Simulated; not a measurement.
**Lattice vibrations of Nb3Rh at Γ**

Computed with an electronic-structure code, DFT PBE, scalar-relativistic, plane waves, PAW. Cutoff 420 eV, 6×6×6 k-points (Γ-centred), Gaussian smearing of 0.10 eV. No spin polarisation. Phonons by linear response, acoustic sum rule imposed.

Relaxed structure:
```
Nb Rh
1.0
     5.16468    0.00000    0.00000
     0.00000    5.16468    0.00000
     0.00000    0.00000    5.16468
Nb Rh
6 2
Direct
  0.25000 0.00000 0.50000
  0.50000 0.75000 0.00000
  0.75000 0.00000 0.50000
  0.50000 0.25000 0.00000
  0.00000 0.50000 0.75000
  0.00000 0.50000 0.25000
  0.00000 0.00000 0.00000
  0.50000 0.50000 0.50000
```

The cell has the A15 type, in a space group that the part of the Crystallography Open Database at hand lists for this formula; it was reached from a generator's guess. In a metal, frequencies depend on the k mesh and the smearing, soft modes most.

Question: Is this structure stable against zone-centre distortions?

Answer: Yes, at Γ: no optical mode is imaginary. Strains and other wave vectors aren't tested by this run.

Question: List the optical modes at Γ (i marks imaginary ones).

Answer:
| frequency (meV) | degeneracy |
| --- | --- |
| 12.8 | 3 |
| 14.6 | 3 |
| 19.8 | 3 |
| 20.7 | 3 |
| 23.7 | 3 |
| 25.1 | 3 |
| 33.0 | 2 |
| 34.6 | 1 |

Run time: the PBE phonon run behind this took 2.1 min on 3 threads of Arm Neoverse V1, with a peak memory of 2 GiB. Launch command: `dft run input.yaml --threads 3 --pin off --max-ram 7680MiB --backend cpu --events-out ev --progress --plain --runs-dir out`. The host was shared, and the program was a development build.
